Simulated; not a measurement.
An input:

```yaml
crystal:
  lattice:
    - [0.0, 2.9499302031, 2.9499302031]
    - [2.9499302031, 0.0, 2.9499302031]
    - [2.9499302031, 2.9499302031, 0.0]
  atoms:
    - { symbol: Pd, position: [0.125, 0.125, 0.125] }
    - { symbol: Pd, position: [0.875, 0.875, 0.875] }
hamiltonian:
  xc: rpbe
  pseudopotentials:
    kind: paw
    paw:
      Pd: "pseudopotentials/Pd.paw"
basis:
  ecutwfc: 420
  fft_grid_basis: typed
kpoints:
  mp_grid: { grid: [15, 15, 15], shift: [0, 0, 0] }
magnetization:
  spin_polarized: false
scf:
  occupations: { method: fermi_dirac, width: 0.1 }
```

Output

```
Engine: dft, aarch64-unknown-linux-gnu
Pseudopotentials: kind: paw
Pseudopotential: Pd, paw, valence charge 18, recommended cutoff 420 eV (normal) 
Functional definition: RPBE
  parameter kappa = 0.804
  parameter beta = 0.06672455060314922
  exchange = rpbe_x(kappa = kappa, mu = beta*pi^2/3)
  correlation = pbe_c(beta = beta)
Crystal: 2 atoms, lattice volume = 51.341 Å³
Basis set: ecut = 420 eV, 965 PW (Γ)
Bands: 22, of which v1, the nominal top of the filled ones, is band 18 counted from 1 (17 counted from 0)
Symmetry: 48 space group operations
Space group: Fd-3m (ITA 227), of the structure as read, at distance tolerance 3.7e-5 Å
k-points: 120 of 3375
Non-local potential: Pd, projectors of the file, l = 0: 2, l = 1: 2, l = 2: 2, l = 3: 1
PAW form: soft (Blöchl's): semilocal exchange-correlation on the pseudo side does not see the compensation charge
PAW frozen core: Pd, regenerated for the run's functional, and the local potential with it (the file was generated under x = pbe(κ = 0.804, μ = 0.2195149727645171), c = pbe(β = 0.06672455060314922))
PAW one-centre angular grid: Pd, 590 points (default); XC on 64 Gauss nodes
Initial density: superposition of atomic densities (neutral atoms: chi_scale 0, normalization atom), corrected by the library's trained network
Initial wavefunctions: pseudopotential atomic-orbital guess
Functional: x = rpbe, c = pbe(β = 0.06672455060314922)
SCF iter   1: F=—  HF=-13959.195785 eV  |F-HF|=—  |Δ(HF+E_count)|=         —  Δρ=8.02e-3  dr2=3.12e-2  ethr=1.77e-3  ⟨swp⟩=5.3  Hψ=11375  notcnv=0
SCF iter   2: F=—  HF=-13959.192340 eV  |F-HF|=—  |Δ(HF+E_count)|=   3.45e-3  Δρ=4.89e-3  dr2=9.36e-3  ethr=8.67e-5  ⟨swp⟩=2.0  Hψ=5257  notcnv=0
SCF iter   3: F=—  HF=-13959.191479 eV  |F-HF|=—  |Δ(HF+E_count)|=   8.61e-4  Δρ=1.54e-3  dr2=1.50e-3  ethr=2.60e-5  ⟨swp⟩=3.0  Hψ=4969  notcnv=0
SCF iter   4: F=—  HF=-13959.191269 eV  |F-HF|=—  |Δ(HF+E_count)|=   2.09e-4  Δρ=3.83e-4  dr2=1.09e-4  ethr=4.16e-6  ⟨swp⟩=2.4  Hψ=3852  notcnv=0
SCF iter   5: F=—  HF=-13959.191265 eV  |F-HF|=—  |Δ(HF+E_count)|=   4.14e-6  Δρ=4.97e-5  dr2=1.73e-6  ethr=3.02e-7  ⟨swp⟩=2.0  Hψ=3754  notcnv=0
SCF iter   6: F=—  HF=-13959.191264 eV  |F-HF|=—  |Δ(HF+E_count)|=   1.56e-6  Δρ=2.77e-6  dr2=4.97e-9  ethr=2.78e-10  ⟨swp⟩=1.0  Hψ=7013  notcnv=0
SCF iter   7: F=-13959.191264 eV  HF=-13959.191264 eV  |F-HF|=3.49e-10  |Δ(HF+E_count)|=   2.10e-8  Δρ=3.77e-7  dr2=7.19e-11  ethr=1.38e-11  ⟨swp⟩=1.0  Hψ=7625  notcnv=0
SCF 1 converged in 7 iterations: F = -13959.191264 eV  dr2 = 7.19e-11
SCF converged after 7 iterations
Free energy (F): -13959.191264 eV
Harris-Foulkes:  -13959.191264 eV  (|F-HF|=3.49e-10)
Internal energy: -13959.012912 eV  (E = F + TS)
E sigma→0 (E₀):  -13959.102088 eV
Entropy (-TS):   -0.178352 eV (-89.176 meV/atom)
Fermi energy:    9.403147 eV
--- Per-component energies (eV) ---
  E_band       = -631.546090
  E_kinetic    = 1027.522842
  E_local      = -5603.780234  (includes V_loc(G=0)·N_el)
  E_nonlocal   = 434.927749
  E_hartree    = 2294.627626
  E_xc         = -334.606637
  E_vxc        = -418.291634  (∫ρ·V_xc dr)
  E_paw        = -7517.720753  (= ΣΔE_a)
  E_vpaw       = -661.179973  (= ΣTr[D̂ρ^β])
  E_aug_tail   = 0.000422  (compensation charges beyond the density's cutoff)
  E_ewald      = -4259.766244
  E_core_change = -0.217683  (= ΣΔE_core)
  E_smearing   = -0.178352  (= −TS)
  E_closure    = 0.000000  (closes the sum)
  Σ components = -13959.191264   (vs F -13959.191264, Δ=0.00e0)
```

Command:

```sh
dft run input.yaml --threads 2 --pin off --max-ram 5120MiB --backend cpu --events-out ev --progress --plain --runs-dir out
```

On 2 threads of Arm Neoverse V2 (shared host) this took about 2.3 s of wall time and 4.4 s of CPU time.
